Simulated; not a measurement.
Method: DFT PBE, scalar-relativistic, plane waves, PAW. All cells share a 420 eV cutoff and Γ-centred k meshes spaced at most about 0.3 Å⁻¹ (about 0.25 or finer for metals, 2π included). No spin polarisation.

Energies over the elements count from the elements' standard structures at the same level (O₂ as a molecule), with no fitted energy shifts.

All energies are static (0 K, no zero-point motion). Larger cells and other orderings weren't all tried, so the list isn't exhaustive. Spin–orbit coupling, which can matter for Bi, is left out. An odd number of electrons in the primitive cell allows no gap without spin; a larger cell or a magnetic state could open one. The cell is a metal run without spin; a magnetic state may lie lower.

A search for CdBiO₄ gave 4 distinct relaxed structures. Coordination counts O atoms around Bi and Cd (those within 1.25 times the shortest such distance or 1.15 times the sum of covalent radii; the shortest distance is added where it is long for a bond). Cells relaxed within their symmetry can be saddle points.

Task: What is the best candidate for CdBiO₄?

Result: The one with Cd and Bi ordered on rutile sites, space group Cmmm (No. 65), reached from: CrMoO4 type (Cmmm). It has a = 6.999 Å, b = 7.556 Å, c = 3.346 Å, 14.7 Å³/atom, no gap on the mesh. Cd has 4 O at 2.16 Å and 2 O at 2.40 Å; Bi is surrounded by 6 O at 2.13–2.17 Å; O on a site of symmetry 2mm is surrounded by 1 Bi at 2.13 Å and 2 Cd at 2.16 Å; O on a site of symmetry m2m is surrounded by 2 Bi at 2.17 Å and 1 Cd at 2.40 Å. Its energy over the elements is −0.62 eV/atom. A negative formation energy is needed for stability but isn't enough: competing phases decide. An observed structure of this formula, if there is one, may be missing.

```cif
data_structure
_symmetry_space_group_name_H-M 'Cmmm'
_symmetry_Int_Tables_number 65
_cell_length_a 6.9986
_cell_length_b 7.5562
_cell_length_c 3.3457
_cell_angle_alpha 90.000
_cell_angle_beta 90.000
_cell_angle_gamma 90.000
_cell_volume 176.93
loop_
_atom_site_label
_atom_site_type_symbol
_atom_site_symmetry_multiplicity
_atom_site_Wyckoff_symbol
_atom_site_fract_x
_atom_site_fract_y
_atom_site_fract_z
_atom_site_occupancy
Cd1 Cd 2 a 0.00000 0.00000 0.00000 1
Bi1 Bi 2 c 0.50000 0.00000 0.50000 1
O1 O 4 h 0.19541 0.00000 0.50000 1
O2 O 4 i 0.50000 0.18212 0.00000 1
```

Task: How much higher is the P4/mmm structure with 13.0 Å³/atom and coordination Cd 10, Bi 10 from 2.6 Å (reached from: Hf4AgPd type (P4/mmm))?

Result: 0.37 eV/atom. It has no gap on its mesh. It holds O–O pairs (shortest 1.47 Å, as in peroxide).

Task: How much higher is the P6/mmm structure with 12.5 Å³/atom and coordination Cd 12 from 2.7 Å, Bi 12 from 2.7 Å (reached from: HfTiB4 type (P6/mmm))?

Result: 0.73 eV/atom. It has no gap on its mesh.
